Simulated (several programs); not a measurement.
# What each method gives for CaI₂ (2H monolayer)

A free-standing 2H monolayer of CaI₂, relaxed with r2SCAN in the unnamed code, was computed with several methods. In-plane lattice: a = 4.360 Å, b = 4.360 Å, γ = 120.0°; thickness between the outer nuclei 3.88 Å. Ca has 6 I at 3.18 Å; I has 3 Ca at 3.18 Å. The structure was generated, not taken from experiment, and needn't be the ground state; spin polarisation is off.

```xyz
3
Lattice="4.3596 0.0000 0.0000 -2.1798 3.7755 0.0000 0.0000 0.0000 31.7624" Properties=species:S:1:pos:R:3 pbc="T T F"
Ca    0.0000    2.5170    9.0000
I     2.1798    1.2585   10.9425
I     2.1798    1.2585    7.0575
```
Periodic in the plane only; c spans the vacuum.

Gaps and times are for a single point on this cell. Times are rough, from shared hosts (AMD EPYC 7R13 Processor; Arm Neoverse V1; NVIDIA H100 80GB HBM3), and each method has its own mesh and cell size. PM6 (MOPAC), PM7 (MOPAC), GFN1-xTB (tblite), GFN2-xTB (tblite) treat a cluster of cells at its zone centre, which samples few k points: where these miss a band edge, the gap comes out too large for that reason alone. Gaps from k meshes are read at a limited set of points (mesh, symmetry points, PBE's band edges), so each method's own least gap may be somewhat smaller. xTB and the PM methods were fitted mostly to molecules, and can miss a solid's gap by electronvolts. Minimal bases can be far off for gaps. Times of the plane-wave ladder aren't listed, since it ran on unlike processors and cards. GLLB-SC's gap includes the derivative discontinuity. d marks a direct gap, i an indirect one (no mark: not told apart), a dash a value that wasn't computed or didn't pass its checks.

```
                              method              kind  gap (eV)  atoms computed  processor time
                   GFN1-xTB (tblite)     tight binding      4.04         cluster               –
                         PM7 (MOPAC)    semi-empirical      8.18         cluster               –
                   GFN2-xTB (tblite)     tight binding      5.43         cluster               –
                         PM6 (MOPAC)    semi-empirical      6.91         cluster               –
light PBE (260 eV and a coarse mesh)  light plane-wave    3.31 i               3           6.7 s
              PBE/single zeta (GPAW)       small basis    3.42 i               3               –
                             PBE+SOC         semilocal    2.97 i               3               –
                                 LDA         semilocal    3.14 i               3               –
                                 PBE         semilocal    3.30 i               3               –
                             LC-ωPBE            hybrid    9.08 i               3               –
                                PBE0            hybrid    5.01 i               3               –
                             r2SCAN0            hybrid    5.24 i               3               –
                               HSE06            hybrid    4.31 i               3               –
                              r2SCAN         semilocal    3.71 i               3               –
                           HSE06+SOC            hybrid    3.94 i               3               –
                      GLLB-SC (GPAW)   model potential      5.86               3               –
```

Against HSE06 (4.31 eV) and with closed or daggered gaps left aside, the nearest gap at the points sampled is that of GFN1-xTB (tblite) (-0.27 eV) and the farthest that of LC-ωPBE (+4.77 eV). HSE06 is only a yardstick of convenience: for gaps this wide it usually falls short of measured ones, so a larger value can be the better one.

Only the rows marked +SOC include spin-orbit coupling.
